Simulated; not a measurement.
Theory: DFT PBE, scalar-relativistic, plane waves, PAW. All cells share a 420 eV cutoff and Γ-centred k meshes spaced about 0.3 Å⁻¹ or finer (0.25 for metals, 2π included). No spin polarisation.

All energies are static (0 K, no zero-point motion).

Compare these two cells of TaSnO, each relaxed at this level.

A.

```
Ta Sn O
1.0
     4.06153    0.00000    0.00000
     0.00000    4.06153    0.00000
     0.00000    0.00000    3.85790
Ta Sn O
1 1 1
Direct
  0.00000 0.00000 0.00000
  0.50000 0.50000 0.00000
  0.00000 0.00000 0.50000
```

B.

```
Ta Sn O
1.0
     3.00093    0.00000    0.00000
     0.00000    3.00093    0.00000
     0.00000    0.00000    5.84665
Ta Sn O
1 1 1
Direct
  0.50000 0.50000 0.50000
  0.50000 0.50000 0.00000
  0.00000 0.00000 0.50000
```

Question: Which would you expect to be lower, and how large is the difference?

Answer: B is lower, by 88 meV/atom. A has space group P4/mmm (No. 123), 21.2 Å³/atom and no gap on its mesh; B has space group P4/mmm (No. 123), 17.6 Å³/atom and no gap. Counting O atoms around Sn and Ta (those within 1.25 times the shortest such distance or 1.15 times the sum of covalent radii; the shortest distance is added where it is long for a bond), A has Ta 2, Sn 8 from 3.5 Å and B has Ta 4, Sn 8 from 3.6 Å. The denser one is the lower, and pressure would at first widen the difference. In A, Ta is surrounded by 2 O at 1.93 Å and 4 Sn at 2.87 Å; Sn is surrounded by 4 Ta at 2.87 Å; O is surrounded by 2 Ta at 1.93 Å. In B, around Ta lie 4 O at 2.12 Å, 2 Sn at 2.92 Å and 4 Ta at 3.00 Å; around Sn lie 2 Ta at 2.92 Å and 4 Sn at 3.00 Å; O has 4 Ta at 2.12 Å. Both come from trial cells of a structure search.

These runs have no spin–orbit coupling, which can matter for Ta. In P4/mmm at 21.2 Å³/atom, P4/mmm at 17.6 Å³/atom an odd number of electrons in the primitive cell allows no gap without spin; a larger cell or a magnetic state could open one. Trial moments fell under 0.15 μB along the way in P4/mmm; another start might hold them. With atoms moved at random, A (by 97 meV/atom) fell into a lower structure. B had no clear such test and can be a saddle point.

Wall times with 3 atoms in the input, where recorded: PBE single point (4 runs), 5.6 to 9.6 s each; PBE cell relaxation (2 runs), 22 to 42 s each. They ran on one thread of Arm Neoverse V2. Launch command: `dft run input.yaml --threads 1 --pin off --max-ram 2560MiB --backend cpu --events-out ev --progress --plain --runs-dir out`. The times give a sense of scale, and aren't a controlled comparison. The hosts were shared with other jobs. The program was a development build.
